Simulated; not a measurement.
Theory: DFT PBE, scalar-relativistic, plane waves, PAW. All cells share a 420 eV cutoff and Γ-centred k meshes spaced at most about 0.3 Å⁻¹ (about 0.25 or finer for metals, 2π included). No spin polarisation in the final relaxations.

All energies are static (0 K, no zero-point motion).

Two relaxed structures of Hf2AlN3:

A. Space group I4/mmm (No. 139), tetragonal, a = 3.132 Å, c = 13.340 Å. Hf has 5 N at 2.22–2.23 Å, 1 N at 2.42 Å, 8 Hf at 3.12–3.13 Å and 4 Al at 3.15 Å; around Al lie 2 N at 2.02 Å, 4 N at 2.21 Å, 4 Al at 3.13 Å and 8 Hf at 3.15 Å; N on a site of symmetry 4mm has 1 Al at 2.02 Å, 4 Hf at 2.22 Å and 1 Hf at 2.42 Å; N on a site of symmetry 4/mmm has 4 Al at 2.21 Å and 2 Hf at 2.23 Å.

B. Space group P6_3/mmc (No. 194), hexagonal, a = 3.071 Å, c = 16.145 Å. Hf is surrounded by 6 N at 2.23–2.29 Å, 9 Hf at 3.07–3.23 Å and 3 Al at 3.22 Å; Al is surrounded by 6 N at 2.17 Å, 6 Al at 3.07 Å and 6 Hf at 3.22 Å; around N on a site of symmetry 3m lie 3 Al at 2.17 Å, 3 Hf at 2.29 Å and 1 N at 2.49 Å; N on a site of symmetry -3m has 6 Hf at 2.23 Å.

Question: Which is lower in energy, and by how much?

Answer: A is lower, by 146 meV/atom. A has Hf and Al ordered on rock salt sites, space group I4/mmm (No. 139), 10.9 Å³/atom and no gap on its mesh; B has space group P6_3/mmc (No. 194), 11.0 Å³/atom and no gap. Counting N atoms around Al and Hf (those within 1.25 times the shortest such distance or 1.15 times the sum of covalent radii; a plus sign parts nearer from farther groups), A has Hf 6, Al 2+4 and B has Hf 6, Al 6. Both come from invented guesses. A third cell relaxed alike, in P-3m1, lies 17 meV/atom below the lower of the two.

Spin–orbit coupling, which can matter for Hf, is left out. Cells relaxed within their symmetry can be saddle points.

Cost: 3 of the runs behind this (PBE cell relaxation; inputs of 6 to 12 atoms) took 64 s to 5.2 min of wall time each, on one thread of Intel Xeon Platinum 8259CL (Skylake/Cascade Lake). Launch command: `dft run input.yaml --threads 1 --pin off --max-ram 2560MiB --backend cpu --events-out ev --progress --plain --runs-dir out`. The hosts were shared, so the times are rough. The program was a development build.
